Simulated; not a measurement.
**XPS core lines in Ca2P2H4O9**

Cell: an entry of the Crystallography Open Database (COD) whose atoms were relaxed with PBE, the cell held; a hole's nearest image is 6.7 Å away.

```cif
data_Ca2P2H4O9
_symmetry_space_group_name_H-M 'P-1'
_symmetry_Int_Tables_number 2
_cell_length_a 6.6910
_cell_length_b 7.3650
_cell_length_c 8.2870
_cell_angle_alpha 84.990
_cell_angle_beta 77.040
_cell_angle_gamma 72.730
loop_
_atom_site_label
_atom_site_type_symbol
_atom_site_symmetry_multiplicity
_atom_site_Wyckoff_symbol
_atom_site_fract_x
_atom_site_fract_y
_atom_site_fract_z
Ca1 Ca 2 i 0.6896 0.7506 0.5075
Ca3 Ca 2 i 0.7359 0.1425 0.7589
H5 H 2 i 0.6980 0.5886 0.1359
H7 H 2 i 0.6724 0.7738 0.0236
H9 H 2 i 0.6779 0.5549 0.8596
H11 H 2 i 0.9020 0.4863 0.7434
P13 P 2 i 0.7408 0.0084 0.1882
P15 P 2 i 0.8352 0.2886 0.3538
O17 O 2 i 0.8250 0.4988 0.3142
O19 O 2 i 0.7485 0.9788 0.0077
O21 O 2 i 0.7484 0.4989 0.7490
O23 O 2 i 0.6086 0.6664 0.0601
O25 O 2 i 0.7756 0.2185 0.1924
O27 O 2 i 0.6594 0.2629 0.5011
O29 O 2 i 0.9116 0.8634 0.2654
O31 O 2 i 0.5209 0.0113 0.3013
O33 O 2 i 0.0602 0.1695 0.3694
```

One atom of each set is listed.

Computed with an electronic-structure code: DFT, PBE, plane waves and PAW, scalar-relativistic, 420 eV cutoff, Γ-centred 3×3×3 k-points, fixed occupations.

Each value is a total-energy difference between the cell with one core hole and the ground state (ΔSCF), counted from the top of the valence band. The valence electrons get no spin in the cell with the hole, so they can't polarise against the unpaired core electron; that puts absolute values high, by some tenths of an eV and in some cases by about 1 eV. The periodic images are corrected with the calculated ε∞ = 2.64, 2.58, 2.60.

Ground-state potentials at the Ca nuclei, against atom 3:

| atom | first shell | ΔV (V) |
| --- | --- | --- |
| 1 | 7 O at 2.36–2.62 Å | 0.35 |
| 3 | 7 O at 2.30–2.64 Å | 0.00 |

Question: The potential gives the initial-state shift. What are the full Ca 2p shifts against atom 3, with the screening of the hole?

Answer: atom 1: 0.21 eV (final-state part -0.13 eV).

The program doubts some values: the potential far from the hole hasn't levelled off. Shifts between sites are good to a few tenths of an eV; absolute PBE values can be off by an eV or more. Multiplets, satellites and widths aren't calculated.

Timing: the run behind this (34 atoms in its input) needed 5.4 min of wall time on one thread of Intel Xeon 6975P-C (Granite Rapids). Command: `dft run input.yaml --threads 1 --pin off --max-ram 3072MiB --backend cpu --events-out ev --progress --plain --runs-dir out`. The host was shared, so the time is rough. The program was a development build.
